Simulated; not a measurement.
A relaxed cell of Be2Zn3Te3 is given with its symmetry left out. The cell was found from a structure generator's guess, not taken from experiment.

Theory: DFT PBE, scalar-relativistic, plane waves, PAW. Cutoff 420 eV, Γ-centred mesh, Gaussian smearing, no spin polarisation.

```xyz
8
Lattice="2.6998 -4.0943 0.0000 2.6998 4.0943 0.0000 0.0000 0.0000 10.5372" Properties=species:S:1:pos:R:3 pbc="T T T"
Be    1.6227    0.0000    5.2686
Be    3.7769    0.0000    5.2686
Zn    2.6998    2.0695    5.2686
Zn    2.6998   -2.0695    5.2686
Zn    2.6998    0.0000    0.0000
Te    0.0000    0.0000    7.1801
Te    0.0000    0.0000    3.3572
Te    0.0000    0.0000    0.0000
```

The zero of energy is the elements' standard structures at the same level; no fitted shifts are applied.

Q: What space group does it have?

A: Cmmm (No. 65). Conventional cell: a = 5.400 Å, b = 8.189 Å, c = 10.537 Å. Be is surrounded by 1 Be at 2.15 Å, 2 Zn at 2.33 Å, 2 Te at 2.51 Å and 2 Zn at 2.59 Å; Zn on a site of symmetry m2m is surrounded by 2 Be at 2.33 Å, 2 Be at 2.59 Å, 2 Zn at 2.70 Å and 2 Te at 2.78 Å; Zn on a site of symmetry mmm has 2 Te at 2.70 Å; Te on a site of symmetry mm2 has 2 Be at 2.51 Å and 2 Zn at 2.78 Å; 1 more site not described.

Q: What is its formation energy per atom?

A: +0.11 eV/atom. It can't be a ground state, since the elements alone are lower.

Q: Is it a metal?

A: Yes, bands cross the Fermi level on the 8×8×4 mesh.

The last run used an 8×8×4 mesh (in the run's order of axes) for its 8-atom cell and Gaussian smearing of 0.10 eV. Spin–orbit coupling, which can matter for Te, is left out. The reference form of Te is held partly by dispersion forces, which this level lacks. Symmetry constrained the relaxation, so the result can be a saddle point. Another cell of the same search, in P3m1, lies 255 meV/atom lower, so this cell isn't the stable form at this level.

Timing: 3 of the runs behind this (PBE cell relaxation; inputs of 8 atoms) took 94 s to 3.2 min of wall time each, on one thread of Intel Xeon Gold 6455B (Sapphire Rapids). Launch command: `dft run input.yaml --threads 1 --pin off --max-ram 2560MiB --backend cpu --events-out ev --progress --plain --runs-dir out`. The hosts were shared, and the program was a development build.
